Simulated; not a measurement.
**What a trial cell of SnAs3 relaxes into**

The calculation used DFT PBE, scalar-relativistic, plane waves, PAW. Cutoff 420 eV, Γ-centred k mesh, Gaussian smearing, no spin polarisation in the final step.

SnAs3 was placed on the A15 structure type (Pm-3n, No. 223), with Sn in place of Si, As in place of Cr, at a guessed volume.

```
Sn As
1.0
     5.67377    0.00000    0.00000
     0.00000    5.67377    0.00000
     0.00000    0.00000    5.67377
Sn As
2 6
Direct
  0.00000 0.00000 0.00000
  0.50000 0.50000 0.50000
  0.00000 0.50000 0.25000
  0.00000 0.50000 0.75000
  0.25000 0.00000 0.50000
  0.75000 0.00000 0.50000
  0.50000 0.75000 0.00000
  0.50000 0.25000 0.00000
```

Cell and atoms relax at zero pressure; the relaxation can't lower the symmetry of the start.

The zero of energy is the elements' standard structures at the same level; no fitted shifts are applied.

Q: Describe the relaxed structure.

A: It keeps Pm-3n (No. 223). The result has the A15 structure. Conventional cell: a = 5.583 Å. Around Sn lie 12 As at 3.12 Å; around As lie 2 As at 2.79 Å, 4 Sn at 3.12 Å and 8 As at 3.42 Å.

```cif
data_structure
_symmetry_space_group_name_H-M 'Pm-3n'
_symmetry_Int_Tables_number 223
_cell_length_a 5.5825
_cell_length_b 5.5825
_cell_length_c 5.5825
_cell_angle_alpha 90.000
_cell_angle_beta 90.000
_cell_angle_gamma 90.000
_cell_volume 173.97
loop_
_atom_site_label
_atom_site_type_symbol
_atom_site_symmetry_multiplicity
_atom_site_Wyckoff_symbol
_atom_site_fract_x
_atom_site_fract_y
_atom_site_fract_z
_atom_site_occupancy
Sn1 Sn 2 a 0.00000 0.00000 0.00000 1
As1 As 6 c 0.00000 0.50000 0.25000 1
```

Q: What are its volume, energy, density and gap?

A: The volume per atom is 21.75 Å³, the density is 6.56 g/cm³ and the energy over the elements is 0.47 eV/atom. The gap on the 8×8×8 mesh is 0 eV (a metal).

The final run used a 8×8×8 mesh on its 8-atom cell and 0.10 eV smearing. The k mesh leaves about 4 meV/atom of noise in metals. A structure relaxed within its symmetry needn't be a true minimum.

Cost: 2 runs of about 4.7 core-minutes in all, on Intel Xeon Processor @ 2.50GHz (Skylake/Cascade Lake) (shared hosts).